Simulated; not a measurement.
**Formation energy of ThS2 in the cotunnite structure**

Computed with an electronic-structure code (plane waves, PAW, 500 eV cutoff): r²SCAN, scalar-relativistic, no spin polarisation, 4×6×4 k-mesh, Gaussian smearing of 0.05 eV. The datasets are the program's generated set soft_2.

The start was a prototype's sites filled with these elements; the Crystallography Open Database holds the compound in this structure.

It takes space group Pnma (No. 62, orthorhombic). The conventional cell has a = 7.289 Å, b = 4.310 Å, c = 8.646 Å, α = 90.00°, β = 90.00°, γ = 90.00°. Around Th (site symmetry m) lie 7 S at 2.81 to 2.98 Å. Around S (site symmetry m) lie 4 Th at 2.81 to 2.86 Å and 2 S at 3.21 Å. S (site symmetry m) has 5 Th at 2.92 to 3.30 Å and 2 S at 3.35 Å as nearest neighbours. (Shells end 15 % past the nearest neighbour.)

The elements were computed in their standard states with the same datasets, cutoff and functional (metals past bismuth relaxed, though not below 94.5 % of their measured volumes, the rest of the way estimated from pressure and bulk modulus). Absolute energies hang on the potentials; compare differences alone.

Energy of the relaxed cell (12 atoms, smearing extrapolated to zero): -60252.377 eV. Elements, in eV/atom: Th -13244.567, S -905.816.

Question: What is the formation energy?

Answer: [-60252.377 − (4 × -13244.567 + 8 × -905.816)] / 12 = -2.30 eV/atom, or -222 kJ per mole of atoms.

The value is for 0 K, without zero-point energy. Uncorrected semilocal values for oxides, chalcogenides and halides often miss by tenths of an eV an atom. A negative value shows stability against the elements alone, not against other compounds or structures.

Formal charges Th⁴⁺, S²⁻ balance and leave closed shells on every ion, so a band insulator is expected, and the gap is 1.42 eV.

Semilocal functionals underestimate band gaps, commonly by a third or more. These numbers lack spin–orbit coupling.

Wall time of the runs with 12 atoms in the input, where recorded: r2SCAN single point, 34 s; r2SCAN fixed-volume relaxation (5 runs), 41 to 64 s each. They ran on 8 threads (processor not recorded). Each time covers all that its run computed. The program was a development build.
